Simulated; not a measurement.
## Energy ranking of Ti₄Mo structures

These are results of an electronic-structure code, DFT PBE, scalar-relativistic, plane waves, PAW, not measurements. Settings: cutoff 420 eV, Γ-centred meshes spaced at most about 0.3 Å⁻¹, and about 0.25 Å⁻¹ or finer for metals (2π included), Gaussian smearing. No spin polarisation.

Energies over the elements count from the elements' standard structures at the same level, with no fitted energy shifts.

Temperature and zero-point effects are left out. Only the structures computed here compete, so a lower one can exist. The k mesh leaves some 4 meV/atom of noise in the energy of each metallic cell.

Invented guesses were relaxed alike, and ends that match in structure were merged. ΔE counts from the first row. Coordination counts all near atoms (those within 1.25 times the shortest distance at each site; a plus sign parts nearer from farther groups; a slash parts the counts of unlike sites). The ends were matched against large subsets of the Crystallography Open Database and the Materials Project, so a missing match doesn't prove that a structure is unreported.

| # | reached from | type and space group | atoms | Å³/atom | coordination | ΔE (meV/atom) | gap on mesh (eV) | in databases |
| --- | --- | --- | --- | --- | --- | --- | --- | --- |
| 1 | a cell proposed by chemical analogy | I4/m (No. 87) | 5 | 16.9 | Ti 12, Mo 8+2 | 0 | 0.00 | no match |
| 2 | a cell proposed by chemical analogy | R-3m (No. 166) | 5 | 16.8 | Ti 11/14, Mo 2+6 | 5 | 0.00 | no match |
| 3 | a cell proposed by chemical analogy | I4/mmm (No. 139) | 5 | 16.9 | Ti 13, Mo 8+6 | 51 | 0.00 | no match |
| 4 | a cell proposed by chemical analogy | Fmmm (No. 69) | 5 | 16.9 | Ti 12/14, Mo 14 | 68 | 0.00 | no match |
| 5 | a cell proposed by chemical analogy | I4/m (No. 87) | 5 | 17.0 | Ti 10, Mo 4 | 73 | 0.00 | no match |

The first two are tied within the noise. The first: Space group I4/m (No. 87), tetragonal, a = 7.254 Å, c = 3.210 Å. Ti has 2 Mo at 2.67 Å, 8 Ti at 2.85–3.02 Å, 2 Ti at 3.21 Å, 1 Mo at 3.37 Å and 1 Ti at 3.45 Å; Mo has 8 Ti at 2.67 Å, 2 Mo at 3.21 Å and 4 Ti at 3.37 Å. Its energy over the elements is −0.04 eV/atom. Whether it is stable depends on the other phases of the system, which aren't compared here. An observed structure of this formula, if there is one, may be missing.

```xyz
5
Lattice="-3.6272 3.6272 1.6051 3.6272 -3.6272 1.6051 3.6272 3.6272 -1.6051" Properties=species:S:1:pos:R:3 pbc="T T T"
Ti    0.6572    2.0346    1.6051
Ti    2.0346   -0.6572    1.6051
Ti    1.5926    4.2844    0.0000
Ti    2.9699    1.5926    0.0000
Mo    0.0000    0.0000    0.0000
```

The second: Space group R-3m (No. 166), trigonal, a = 4.580 Å, c = 13.865 Å. Ti on its first site is surrounded by 3 Mo at 2.79 Å and 11 Ti at 2.84–3.19 Å; around Ti on its second site lie 1 Mo at 2.51 Å, 3 Ti at 2.67 Å, 7 Ti at 2.91–3.10 Å and 3 Mo at 3.39 Å; Mo has 2 Ti at 2.51 Å, 6 Ti at 2.79 Å and 6 Ti at 3.39 Å. Counting all near atoms, the first has Ti 12, Mo 8+2 and the second has Ti 11/14, Mo 2+6. Cells relaxed within their symmetry can be saddle points.

```cif
data_structure
_symmetry_space_group_name_H-M 'P 1'
_symmetry_Int_Tables_number 1
_cell_length_a 5.3248
_cell_length_b 5.3248
_cell_length_c 5.3248
_cell_angle_alpha 50.948
_cell_angle_beta 50.948
_cell_angle_gamma 50.948
_cell_volume 83.97
loop_
_atom_site_label
_atom_site_type_symbol
_atom_site_fract_x
_atom_site_fract_y
_atom_site_fract_z
_atom_site_occupancy
Ti1 Ti 0.39776 0.39776 0.39776 1
Ti2 Ti 0.60224 0.60224 0.60224 1
Ti3 Ti 0.81925 0.81925 0.81925 1
Ti4 Ti 0.18075 0.18075 0.18075 1
Mo1 Mo 0.00000 0.00000 0.00000 1
```
